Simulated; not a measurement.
Trial structure of Mo3WSe8, not yet relaxed:

```yaml
crystal:
  lattice:
    - [3.51820, 0.00000, 0.00000]
    - [-1.75910, 3.04685, 0.00000]
    - [0.00000, 0.00000, 27.73927]
  atoms:
    - { symbol: Mo, position: [0.33333, 0.66667, 0.00000] }
    - { symbol: Mo, position: [0.66667, 0.33333, 0.25000] }
    - { symbol: Mo, position: [0.66667, 0.33333, 0.75000] }
    - { symbol: W, position: [0.33333, 0.66667, 0.50000] }
    - { symbol: Se, position: [0.33333, 0.66667, 0.18550] }
    - { symbol: Se, position: [0.33333, 0.66667, 0.68550] }
    - { symbol: Se, position: [0.66667, 0.33333, 0.93550] }
    - { symbol: Se, position: [0.66667, 0.33333, 0.43550] }
    - { symbol: Se, position: [0.33333, 0.66667, 0.31450] }
    - { symbol: Se, position: [0.33333, 0.66667, 0.81450] }
    - { symbol: Se, position: [0.66667, 0.33333, 0.06450] }
    - { symbol: Se, position: [0.66667, 0.33333, 0.56450] }
```

All numbers below come from DFT PBE, scalar-relativistic, plane waves, PAW. Plane waves to 420 eV, a k mesh through Γ of 6×6×1 on the computed 12-atom cell and Gaussian smearing (0.10 eV); collinear spin from starting moments 1.0 -1.0 1.0 0.0 0.0 0.0 0.0 0.0 0.0 0.0 0.0 0.0 μB.

Energies over the elements count from the elements' standard structures at the same level, with no fitted energy shifts.

**Question.** What does a single point on this coarse mesh give?

**Answer.** The pressure is -14.6 GPa (the mean over three directions, positive in compression), the largest force is 2.30 eV/Å, and the energy is −0.42 eV/atom against the elements. The shortest distance is 2.71 Å.

**Question.** How much does it gain on relaxing, and where does it end?

**Answer.** Relaxing gains about 0.23 eV/atom in 11 ionic steps and ends at −0.653 eV/atom on the finer mesh. The symmetry stays P-6m2 (No. 187). The volume per atom shrinks by 4.8 %, from 24.8 to 23.6 Å³. The shortest distance goes from 2.71 Å (Mo–Se and W–Se) to 2.54 Å (Mo–Se). The ratio c/a of the conventional cell changes by a factor of 1.13. Conventional cell: a = 3.321 Å, c = 29.638 Å. Around Mo on a site of symmetry -6m2 lie 6 Se at 2.54 Å; around W lie 6 Se at 2.55 Å; Se on its first site is surrounded by 3 Mo at 2.54 Å; 4 more sites not described.

The last run used a 12×12×1 mesh (in the run's order of axes) for its 12-atom cell and Gaussian smearing of 0.02 eV. No dispersion correction is applied, so the spacing and binding between layers, chains or molecules are poorly described. Spin–orbit coupling, which can matter for W, is left out. The reference form of Se is held partly by dispersion forces, which this level lacks. The relaxation can't lower the symmetry of the start. A structure relaxed within its symmetry needn't be a true minimum.

Wall times with 12 atoms in the input, where recorded: PBE single point, 6.8 s; PBE cell relaxation (2 runs), 11 to 43 s each. They ran on 4 threads of AMD EPYC 9R45 (Zen 5). Launch command: `dft run input.yaml --threads 4 --pin off --max-ram 8192MiB --backend cpu --events-out ev --progress --plain --runs-dir out`. This isn't a like-for-like benchmark. The hosts were shared, so the times are rough. The program was a development build.
